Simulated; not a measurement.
Level: PBE, collinear spin; 420 eV; 4×2×6 Γ-centred mesh; fermi-dirac occupations (width 0.0273 eV); the program, fixed geometry.

Computed maps in the lattice plane spanned by b (left to right, 9.44 Å, 26 points from zero) and c (bottom to top, 3.12 Å, 9 points from zero), 90° apart, at height 0.000 along a. The fields are smooth PAW ones with compensation charges, not the true ones near nuclei.

Valence density. Digits on a logarithmic scale: 0 up to 0.03 e/Å³, each further digit a factor of 1.6, 9 from 1.3 e/Å³ up:
```
99964457777666667777544699
99754556777788877776554579
77544566666899986666654457
44445566667999997666655444
44445566667999997666655444
77544566666899986666654457
99754556777788877776554579
99964457777666667777544699
99974457657655567567544799
```

**Question.** The cell is LaB$_{2}$Rh$_{3}$. Which atoms lie within 0.2 Å of this plane, and where (fractions of b and c)?

**Answer.** La at (0.00, 0.00), Rh at (0.50, 0.50), B at (0.33, 0.00), B at (0.67, 0.00). The whole cell:
```yaml
crystal:
  lattice:
    - [2.72573, 4.72111, 0.00000]
    - [8.17720, -4.72111, 0.00000]
    - [0.00000, 0.00000, 3.12340]
  atoms:
    - { symbol: La, position: [0.00000, 0.00000, 0.00000] }
    - { symbol: La, position: [0.50000, 0.50000, 0.00000] }
    - { symbol: Rh, position: [0.25000, 0.25000, 0.50000] }
    - { symbol: Rh, position: [0.75000, 0.75000, 0.50000] }
    - { symbol: Rh, position: [0.00000, 0.50000, 0.50000] }
    - { symbol: Rh, position: [0.50000, 0.00000, 0.50000] }
    - { symbol: Rh, position: [0.25000, 0.75000, 0.50000] }
    - { symbol: Rh, position: [0.75000, 0.25000, 0.50000] }
    - { symbol: B, position: [0.00000, 0.33333, 0.00000] }
    - { symbol: B, position: [0.50000, 0.83333, 0.00000] }
    - { symbol: B, position: [0.00000, 0.66667, 0.00000] }
    - { symbol: B, position: [0.50000, 0.16667, 0.00000] }
```

The state carries no moments; the state need not be the lowest.

Origin: a known structure type with other elements, at an estimated volume, so it need not be a known compound. Caveats: the k mesh is coarse if the cell is a metal; f levels without a U or exact exchange are poorly placed.

The run behind this (12 atoms in its input) took 2.1 min of wall time on 2 threads (processor not recorded). The program was a development build.
